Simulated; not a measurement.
Theory: DFT PBE, scalar-relativistic, plane waves, PAW. Cutoff 420 eV, Γ-centred meshes of about 0.25 Å⁻¹ or finer for metals and 0.3 Å⁻¹ for insulators (2π included), Gaussian smearing. No spin polarisation.

These are static total energies at zero pressure.

Two forms of Cd₃SnO were relaxed alike.

A.

```
Cd Sn O
1.0
     6.25164    0.00000    0.00000
    -3.12582    5.41408    0.00000
     0.00000    0.00000    6.01826
Cd Sn O
6 2 2
Cartesian
  4.6233 0.9401 4.5137
  0.0000 1.8802 1.5046
  3.1258 3.5338 4.5137
  -1.4975 4.4740 1.5046
  1.4975 4.4740 1.5046
  1.6283 0.9401 4.5137
  0.0000 3.6094 4.5137
  3.1258 1.8047 1.5046
  0.0000 0.0000 3.0091
  0.0000 0.0000 0.0000
```

B.

```
Cd Sn O
1.0
     3.28477    0.00000    0.00000
     0.00000    3.28477    0.00000
     0.00000    0.00000   10.07653
Cd Sn O
3 1 1
Cartesian
  0.0000 0.0000 2.1009
  0.0000 0.0000 7.9756
  1.6424 1.6424 0.0000
  0.0000 0.0000 5.0383
  1.6424 1.6424 5.0383
```

Question: Which is lower in energy, and by how much?

Answer: B is lower, by 24 meV/atom. A has space group P6_3/mmc (No. 194), 20.4 Å³/atom and no gap on its mesh; B has space group P4/mmm (No. 123), 21.7 Å³/atom and no gap. Counting Cd or Sn atoms around O (for each partner element, those within 1.25 times its shortest distance or 1.15 times the sum of covalent radii, where it is the nearest in units of that sum or under 1.3), A has O 6 and B has O 4. The lower one is the more open, so pressure narrows the difference. In A, Cd has 2 O at 2.41 Å, 2 Cd at 2.99 Å, 2 Sn at 3.13 Å, 2 Cd at 3.26 Å and 2 Sn at 3.47 Å; Sn is surrounded by 6 Cd at 3.13 Å and 6 Cd at 3.47 Å; O is surrounded by 6 Cd at 2.41 Å and 2 O at 3.01 Å. In B, Cd on a site of symmetry 4mm is surrounded by 1 Sn at 2.94 Å and 8 Cd at 3.13–3.28 Å; Sn is surrounded by 4 O at 2.32 Å and 2 Cd at 2.94 Å; O is surrounded by 4 Sn at 2.32 Å; 1 more site not described. Both come from trial cells of a structure search, whose lowest cell (P4mm, 20.9 Å³/atom) lies 37 meV/atom below the lower of the two.

The k mesh leaves some 4 meV/atom of noise in the energy of each metallic cell. Cells relaxed within their symmetry can be saddle points. Some candidate types were left out of the draw beforehand, so a known form may be missing.

Cost: 3 of the runs behind this (PBE cell relaxation; inputs of 5 to 10 atoms) took 2.3 to 2.7 min of wall time each, on one thread of Intel Xeon Platinum 8259CL (Skylake/Cascade Lake). Launch command: `dft run input.yaml --threads 1 --pin off --max-ram 2560MiB --backend cpu --events-out ev --progress --plain --runs-dir out`. The hosts were shared with other jobs. The program was a development build.
